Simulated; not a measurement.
**Property card for SiO2**

The calculation used an electronic-structure code, DFT PBE, scalar-relativistic, plane waves, PAW.

Settings: cutoff 420 eV, Γ-centred mesh 6×6×6 on the computed 9-atom cell, Gaussian smearing of 0.02 eV; no spin polarisation.

The structure is relaxed at this level of theory with its symmetry kept, and needn't be the ground state of this composition.

```cif
data_structure
_symmetry_space_group_name_H-M 'P 1'
_symmetry_Int_Tables_number 1
_cell_length_a 5.7510
_cell_length_b 5.7510
_cell_length_c 5.7510
_cell_angle_alpha 109.471
_cell_angle_beta 109.471
_cell_angle_gamma 109.471
_cell_volume 146.43
loop_
_atom_site_label
_atom_site_type_symbol
_atom_site_fract_x
_atom_site_fract_y
_atom_site_fract_z
_atom_site_occupancy
Si1 Si 0.50000 0.00000 0.50000 1
Si2 Si 0.50000 0.50000 0.00000 1
Si3 Si 0.00000 0.50000 0.50000 1
O1 O 0.50000 0.75000 0.25000 1
O2 O 0.50000 0.25000 0.75000 1
O3 O 0.25000 0.75000 0.50000 1
O4 O 0.75000 0.25000 0.50000 1
O5 O 0.25000 0.50000 0.75000 1
O6 O 0.75000 0.50000 0.25000 1
```

(1) Formation energy from the elements' standard states (uncorrected)?

(2) Kohn–Sham band gap?

(3) Orbital (Löwdin) character of the top 1 eV of the valence band?

(4) Orbital (Löwdin) character of the lowest 1 eV of the conduction band?

(5) Bader charge by site (e)?

Results:

(1) -1.827 eV/atom.

(2) 1.27 eV.

(3) O 2p 98 %.

(4) Si 3s 52 %, O 2s 21 %, unprojected 16 %.

(5) Si (3 in the cell) 3.19, O (6 in the cell) -1.59.

Another cell of SiO2 relaxed alike, in Cc, lies 0.96 eV/atom lower, so this cell isn't the stable form at this level.

The cell was found from a structure generator's guess, not taken from experiment. Kohn–Sham gaps at this level usually fall short of measured ones. Löwdin shares on free-atom orbitals overweight diffuse shells in the empty bands.

Wall time of the runs, where recorded: PBE cell relaxation (2 runs, 9 to 12 atoms), 13 to 88 s each; PBE single point (9 atoms), 99 s. They ran on one thread of Intel Xeon Platinum 8375C (Ice Lake) or Intel Xeon Platinum 8488C (Sapphire Rapids). Launch command of the longest: `dft run input.yaml --threads 1 --pin off --max-ram 2048MiB --backend cpu --events-out ev --progress --plain --runs-dir out`. This isn't a like-for-like benchmark. The hosts were shared with other jobs. The program was a development build.
